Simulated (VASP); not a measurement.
Here is a VASP 6.6.1 calculation.

File INCAR:

```
SYSTEM = ZrH
  PREC = Normal
  ENCUT = 520
  EDIFF = 1E-4
  ISMEAR = 0
  SIGMA = 0.15
  LREAL = .False.
  LASPH = .True.
  NELM = 60
  ALGO = Fast
  ISIF = 3
  LWAVE = .False.
  LCHARG = .False.
  GGA = PE
  IBRION = 2
  NSW = 24
  EDIFFG = -0.08
```

File KPOINTS:

```
Automatic mesh
0
Gamma
  7 7 7
  0 0 0
```

File POSCAR:

```
ZrH
1.0
    0.0000000000      2.3594639400      2.3594639400
    2.3594639400      0.0000000000      2.3594639400
    2.3594639400      2.3594639400      0.0000000000
Zr H
1 1
Direct
    0.0000000000      0.0000000000      0.0000000000
    0.7500000000      0.7500000000      0.7500000000
```

Potentials or basis: VASP PAW PBE potentials, release 64 (Zr_sv, H).

Command:

```bash
$ cat potpaw_PBE.64/Zr_sv/POTCAR potpaw_PBE.64/H/POTCAR > POTCAR
$ mpirun -np 1 vasp_std > vasp.out
```

(1) What does it give for the relaxed cell?

(2) What does it give for the space group after relaxing (to 0.05 Å)?

(3) What does it give for the band gap on the k mesh?

(4) Estimate the relaxed volume.

## Answers

(1) a = 3.364 Å, b = 3.364 Å, c = 3.364 Å, α = 60.00°, β = 60.00°, γ = 60.00°.

(2) F-43m (No. 216).

(3) none (metal or under the smearing width).

(4) 13.45 Å³/atom.

Cost: the PBE cell relaxation behind this (2 atoms in its input) took 9.7 s (wall time) on one MPI rank of Intel Xeon Platinum 8375C (Ice Lake). The host was shared with other jobs.
